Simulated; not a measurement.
This input for Gd2SO2 (Ce2O2S-type structure) was spoiled on purpose:

```yaml
crystal:
  lattice:
    - [3.866958068879, 2.88674622095e-11, 0.0]
    - [-1.933479034464, 3.348883923004, 0.0]
    - [0.0, 0.0, 6.6904493871]
  atoms:
    - { symbol: Gd, position: [0.3333333333333, 0.6666666666667, 0.2812667689], spin: 7.0, spin_axis: [0.0, 0.0, 1.0] }
    - { symbol: Gd, position: [0.6666666666667, 0.3333333333333, 0.7187332311], spin: 7.0, spin_axis: [0.0, 0.0, 1.0] }
    - { symbol: O, position: [0.3333333333333, 0.6666666666667, 0.6292934404] }
    - { symbol: O, position: [0.6666666666667, 0.3333333333333, 0.3707065596] }
    - { symbol: S, position: [0.0, 0.0, 0.0] }
basis:
  ecutwfc: 420
  ecutrho_ratio: 4
kpoints:
  mp_grid: { grid: [8, 8, 4] }
hamiltonian:
  xc: pbe
scf:
  occupations: { method: gaussian, width: 0.05 }
  mixing: { algorithm: anderson, beta: 0.005, ndim: 1 }
  max_iter: 100
output:
  forces: true
  stress: true
magnetization:
  noncollinear: true
  spin_orbit: true
```

Launched as:
```sh
dft run input.yaml --threads 4 --pin off --max-ram 8192MiB --backend cpu --events-out ev --progress --plain --runs-dir out
```

Task: What is wrong with it?

Result: Mixing far too weak. Against the sound input: scf.mixing: {"algorithm": "anderson", "beta": 0.005, "ndim": 1} (the cap on iterations is only a precaution).

What the program printed:

```
Warning: output.stress: scf.convergence.dr2_threshold = 1e-7 eV (the SCF's general default) is looser than the 5e-10 eV advised for a printed stress (1e-10 eV for each atom of the cell: 5). What an SCF threshold leaves in a stress goes as its square root, and in the free energy as the threshold itself, and one threshold admits the most on a small cell: of the crystals measured, under no hybrid fun
```

SCF trace (energy estimate counted from the last row):
| iteration | ΔE (eV) | density residual (eV) | M (μB) |
| --- | --- | --- | --- |
| 1 | -5.964 | 1.12e1 | 1.37e1 |
| 2 | 11.449 | 1.08e1 | 1.37e1 |
| 3 | 19.889 | 1.05e1 | 1.37e1 |
| 4 | 20.356 | 1.02e1 | 1.37e1 |
| 5 | 20.353 | 9.85e0 | 1.37e1 |
| 6 | 20.349 | 9.48e0 | 1.37e1 |
| 7 | 20.342 | 9.13e0 | 1.37e1 |
| 8 | 20.329 | 8.80e0 | 1.37e1 |
| 9 | 19.613 | 8.51e0 | 1.37e1 |
| 10 | 18.661 | 8.24e0 | 1.37e1 |
| 11 | 18.372 | 7.97e0 | 1.37e1 |
| … | … | … | … |
| 95 | 0.286 | 1.95e0 | 1.38e1 |
| 96 | 0.193 | 1.93e0 | 1.38e1 |
| 97 | 0.100 | 1.91e0 | 1.38e1 |
| 98 | 0.000 | 1.89e0 | 1.38e1 |

```
Error: did not converge after 98 iterations: onsite_residual = 2.99e1 (threshold 1.00e-7), under the density mixer `anderson`; raise `scf.max_iter`, which need not help a stalled SCF, or adjust the mixing (`scf.mixing`) or, under a smearing, its width (`scf.occupations.width`, in either direction: another width is another result); of the 100 iterations of `scf.max_iter` 2 are kept for the SCF behind this one; this SCF holds its density and magnetisation to the symmetry operations that it keeps, and cannot end on a state that breaks one of them: if the state sought breaks one, re-run with `crystal.symmetry.detect: false`, without `crystal.symmetry.time_reversal: true`, on a non-collinear deck whose state breaks time reversal, with `crystal.symmetry.time_reversal: false` beside it (there exact exchange or a DFT+U term alone can polarise the run; a magnetic state wants starting moments), where …
```

The run ended without convergence. It ran for 92 s on 4 threads of Intel(R) Xeon(R) Platinum 8259CL CPU @ 2.50GHz (Skylake/Cascade Lake), with other jobs on the host, peak memory 1 GiB. The run before the change (PBE with spin–orbit coupling, 420 eV, 8×8×4 mesh) gave:

```tsv
run	P (GPa)	gap on the mesh (eV)	cell moment (μB)	largest force component (eV/Å)
sound	0.0	1.92	13.90	0.000
```

The two runs also differ in their start: the sound one had the moments 7.26, 7.26, 0.00, 0.00, 0.00 μB typed, and went on from the state of an earlier run.

The start was a prototype's sites filled with these elements; the Crystallography Open Database holds the compound in this structure.

Of that run: Semilocal functionals without a U place occupied f levels too high and empty ones too low, so gaps that touch them come out too small. No antiparallel order was tried.
